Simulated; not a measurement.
The numbers come from plane-wave PAW DFT: PBE, with U_eff = 2.35 eV on Mn d (all-electron-ortho-atomic projectors), collinear spin, 420 eV, 6×6×6 Γ-centred k points, fermi-dirac occupations (width 0.1 eV). Nothing was relaxed.

Computed maps in the lattice plane spanned by b (left to right, 4.08 Å, 12 points from zero) and c (bottom to top, 4.08 Å, 12 points from zero), 90° apart, at height 0.000 along a. The fields are smooth PAW ones with compensation charges, not the true ones near nuclei.

Valence density. Digits on a logarithmic scale: 0 up to 0.03 e/Å³, each further digit a factor of 1.6, 9 from 1.3 e/Å³ up:
```
999689998699
996568886569
765445554456
986433333468
998532223589
998532123589
998532223589
986433333468
765445554456
996568886569
999689998699
999799999799
```

Spin density. Ten even steps from '0' (-0.26 e/Å³) to '9' (8.37 e/Å³):
```
420000000002
000000000000
000000000000
000000000000
000000000000
000000000000
000000000000
000000000000
000000000000
000000000000
420000000002
940000000004
```

Q: The cell is MnBiO$_{3}$. Which atoms lie within 0.2 Å of this plane, and where (fractions of b and c)?

A: Mn at (0.00, 0.00), O at (0.50, 0.00), O at (0.00, 0.50). The whole cell:
```xyz
5
Lattice="4.0832 0.0000 0.0000 0.0000 4.0832 0.0000 0.0000 0.0000 4.0832" Properties=species:S:1:pos:R:3 pbc="T T T"
Mn    0.0000    0.0000    0.0000
O     2.0416    0.0000    0.0000
O     0.0000    2.0416    0.0000
O     0.0000    0.0000    2.0416
Bi    2.0416    2.0416    2.0416
```

Magnetic state (reached from a saved solution, and it need not be the lowest): Mn1 up.

Origin: a known structure type with other elements, at an estimated volume, so it need not be a known compound. Caveats: atoms or cell far from equilibrium.

Run time: the run behind this (5 atoms in its input) took 45 s of wall time on one thread (processor not recorded). The program was a development build.
